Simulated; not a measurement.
The calculation used DFT PBE, scalar-relativistic, plane waves, PAW. All cells share a 420 eV cutoff and Γ-centred k meshes spaced about 0.3 Å⁻¹ or finer (0.25 for metals, 2π included). No spin polarisation.

Temperature and zero-point effects are left out.

Two relaxed structures of Zr₂Si₄GePd:

A.

```
CELL_PARAMETERS angstrom
-2.98320 2.98320 3.72993
2.98320 -2.98320 3.72993
2.98320 2.98320 -3.72993
ATOMIC_POSITIONS crystal
Zr 0.50000 0.00000 0.50000
Zr 0.00000 0.50000 0.50000
Si 0.95242 0.54916 0.00000
Si 0.54916 0.95242 0.00000
Si 0.04758 0.04758 0.59674
Si 0.45084 0.45084 0.40326
Ge 0.50000 0.50000 0.00000
Pd 0.00000 0.00000 0.00000
```

B.

```
CELL_PARAMETERS angstrom
4.88665 0.00000 0.00000
0.00000 4.88665 0.00000
0.00000 0.00000 5.61480
ATOMIC_POSITIONS crystal
Zr 0.50000 0.50000 0.50000
Zr 0.00000 0.00000 0.50000
Si 0.00000 0.50000 0.21881
Si 0.50000 0.00000 0.21881
Si 0.00000 0.50000 0.78119
Si 0.50000 0.00000 0.78119
Ge 0.50000 0.50000 0.00000
Pd 0.00000 0.00000 0.00000
```

Task: Which form is favoured at zero pressure, and by what margin per atom?

Result: A is lower, by 115 meV/atom. A has space group I-42m (No. 121), 16.6 Å³/atom and no gap on its mesh; B has space group P4/mmm (No. 123), 16.8 Å³/atom and no gap. Counting Pd, Si or Zr atoms around Ge (for each partner element, those within 1.25 times its shortest distance or 1.15 times the sum of covalent radii, where it is the nearest in units of that sum or under 1.3; a plus sign parts groups by distance over the sum of covalent radii), A has Ge 8+4 and B has Ge 2+8. B holds Si–Si pairs (shortest 2.46 Å); in A the shortest Si–Si distance is 3.04 Å. Both come from trial cells of a structure search, whose lowest cell (Pmmn, 17.3 Å³/atom) lies 29 meV/atom below the lower of the two.

Trial moments fell under 0.15 μB along the way in I-42m and P4/mmm; another start might hold them. Cells relaxed within their symmetry can be saddle points. Some candidate types were left out of the draw beforehand, so a known form may be missing.

Wall-clock times, where recorded: PBE single point (2 runs, 8 atoms), 19 to 21 s each on one thread; PBE cell relaxation (3 runs, 8 to 16 atoms), 49 s to 2.4 min each on 1 to 4 threads. They ran on Intel Xeon Platinum 8259CL (Skylake/Cascade Lake) or Intel Xeon Platinum 8488C (Sapphire Rapids). Launch command of the longest: `dft run input.yaml --threads 1 --pin off --max-ram 2560MiB --backend cpu --events-out ev --progress --plain --runs-dir out`. This isn't a like-for-like benchmark. The hosts were shared, so the times are rough. The program was a development build.
